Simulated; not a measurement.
## A series in temperature on NaH

Results calculated with an electronic-structure code, not measured. Harmonic vibrational free energy, entropy and heat capacity at constant volume, per atom, from the force constants of a q mesh, imaginary modes left out; plane waves with PAW datasets, Gamma-centred k mesh.

Structure of every row (space group P6_3/mmc, No. 194):
```
CELL_PARAMETERS angstrom
3.97250 0.00000 0.00000
-1.98620 3.44030 0.00000
0.00000 0.00000 4.87320
ATOMIC_POSITIONS crystal
Na 0.33333 0.66667 0.25000
Na 0.66667 0.33333 0.75000
H 0.33333 0.66667 0.75000
H 0.66667 0.33333 0.25000
```

Settings of every row: functional PBE; dispersion none; spin none; wave cutoff 420 eV; k mesh 6x6x6; occupations fixed; smearing width 0 eV; pressure 0 GPa; phonon method linear response; q mesh 2x2x2.

Limits: coarse q mesh; phonon interpolation lacks quadrupole term; the cell comes from a prototype or a list of computed structures and needn't be the stable phase.

```
row  temperature (K)  phonon entropy (kB/atom)  phonon heat capacity (kB/atom)  phonon free energy (meV/atom)
  1              200                     1.703                           1.628                           66.5
  2              300                     2.449                           2.059                           48.5
  3              400                     3.085                           2.353                           24.6
  4              500                         ?                               ?                              ?
  5              600                     4.106                            2.66                          -37.8
  6              700                     4.523                           2.741                            -75
  7              800                     4.893                           2.796                         -115.6
  8              900                     5.224                           2.836                         -159.2
  9             1000                     5.525                           2.866                         -205.6
```

Question: what phonon entropy and phonon heat capacity should row 4 give?

Worked fit of phonon entropy. Entropy rises as the heat capacity times the change of ln T, so take t = ln(T / 300 K). The shown rows have t = -0.4055, 0, 0.2877, 0.6931, 0.8473, 0.9808, 1.0986, 1.204. Least squares give phonon entropy = 2.4663 + 2.07208 × t + 0.40014 × t² kB/atom; a straight line predicts inner rows, each left out in turn, worse (root mean square 0.092 against 0.016 kB/atom). The rows lie off it by 0.011, -0.017, -0.011, 0.011, 0.014, 0.009, -0.002, -0.016 (root mean square 0.012 kB/atom), a smooth pattern that one more power would take up: the form is only approximate. The slope at t = 0, 2.07 kB/atom, estimates the heat capacity at 300 K. The withheld row has t = 0.5108, so the fit gives 2.4663 + 2.07208 × (0.5108) + 0.40014 × (0.5108)² = 3.629 kB/atom.

The calculation gave 3.632 kB/atom. The fit lies 0.003 kB/atom (0.078 % of the column's range) below it; its largest miss of a shown row is 0.017 kB/atom.

Worked fit of phonon heat capacity. At high temperature a harmonic heat capacity falls short of its limit by a term in 1/T², so take t = (100 K / T)². The shown rows have t = 0.25, 0.11111, 0.0625, 0.02778, 0.02041, 0.01562, 0.01235, 0.01. Least squares give phonon heat capacity = 2.9546 − 10.6018 × t + 21.222 × t² kB/atom; a straight line predicts inner rows, each left out in turn, worse (root mean square 0.12 against 0.031 kB/atom). The rows lie off it by -0.003, 0.020, -0.022, -0.016, -0.006, 0.002, 0.009, 0.015 (root mean square 0.014 kB/atom), a smooth pattern that one more power would take up: the form is only approximate. The constant, 2.9546 kB/atom, is to be held against the harmonic limit of 3 k_B an atom. The withheld row has t = 0.04, so the fit gives 2.9546 − 10.6018 × (0.04) + 21.222 × (0.04)² = 2.564 kB/atom.

The calculation gave 2.54 kB/atom. The fit lies 0.024 kB/atom (1.9 % of the column's range) above it; its largest miss of a shown row is 0.022 kB/atom.

The other values of row 4: phonon free energy -4.4 meV/atom.

The PBE phonon run behind this needed 69 s of wall time on one thread of Intel Xeon 6975P-C (Granite Rapids), with a peak memory of 0.58 GiB. The command was `dft run input.yaml --threads 1 --pin off --max-ram 3072MiB --backend cpu --events-out ev --progress --plain --runs-dir out`. The host was shared, so the time is rough. The program was a development build.
